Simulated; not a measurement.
All numbers below come from an electronic-structure code, DFT PBE, scalar-relativistic, plane waves, PAW. All cells share a 420 eV cutoff and Γ-centred k meshes spaced at most about 0.3 Å⁻¹ (about 0.25 or finer for metals, 2π included). No spin polarisation.

Temperature and zero-point effects are left out.

Two relaxed structures of Si2I:

A.

```xyz
6
Lattice="3.6232 0.0000 0.0000 0.0000 3.6232 0.0000 0.0000 0.0000 11.6872" Properties=species:S:1:pos:R:3 pbc="T T T"
Si    1.8116    0.0000   10.6217
Si    0.0000    1.8116    1.0655
Si    1.8116    0.0000    1.4268
Si    0.0000    1.8116   10.2604
I     1.8116    0.0000    3.9874
I     0.0000    1.8116    7.6999
```

B.

```xyz
6
Lattice="6.7872 0.0000 0.0000 -3.3936 5.8779 0.0000 0.0000 0.0000 3.6714" Properties=species:S:1:pos:R:3 pbc="T T T"
Si   -2.5428    4.4043    0.0000
Si    5.0856    0.0000    0.0000
Si    0.8508    1.4736    0.0000
Si    0.0000    0.0000    1.8357
I     3.3936    1.9593    1.8357
I     0.0000    3.9186    1.8357
```

Question: Which would you expect to be lower, and how large is the difference?

Answer: A is lower, by 254 meV/atom. A has space group P4/nmm (No. 129), 25.6 Å³/atom and no gap on its mesh; B has space group P-62m (No. 189), 24.4 Å³/atom and no gap. Counting I atoms around Si (those within 1.25 times the shortest such distance or 1.15 times the sum of covalent radii, 1.27 where that leaves under three; the shortest distance is added where it exceeds 1.18 times the sum of covalent radii; a slash parts the counts of unlike sites), A has Si 1/4 from 3.9 Å and B has Si 4 from 3.2 Å/6 from 3.9 Å. A holds Si–Si nets (shortest 2.49 Å); B holds Si–Si chains (shortest 2.50 Å). Even the lower one lies +0.31 eV/atom against the reference forms of the elements (uncorrected), so neither is stable at this level. In A, around Si on its first site lie 5 Si at 2.49–2.59 Å; around Si on its second site lie 5 Si at 2.49–2.59 Å and 1 I at 2.56 Å; around I lies 1 Si at 2.56 Å. In B, Si on a site of symmetry m2m is surrounded by 2 Si at 2.50 Å, 2 Si at 2.95 Å and 4 I at 3.17 Å; around Si on a site of symmetry -62m lie 6 Si at 2.50 Å, 2 Si at 3.67 Å and 6 I at 3.92 Å; I is surrounded by 6 Si at 3.17 Å, 2 I at 3.67 Å, 3 I at 3.92 Å and 3 Si at 3.92 Å. Both come from invented guesses.

Weakly bound directions are ill-defined at this level, which has no dispersion term (P4/nmm), and this can change margins and order among such cells. Spin–orbit coupling, which can matter for I, is left out. Cells relaxed within their symmetry can be saddle points.
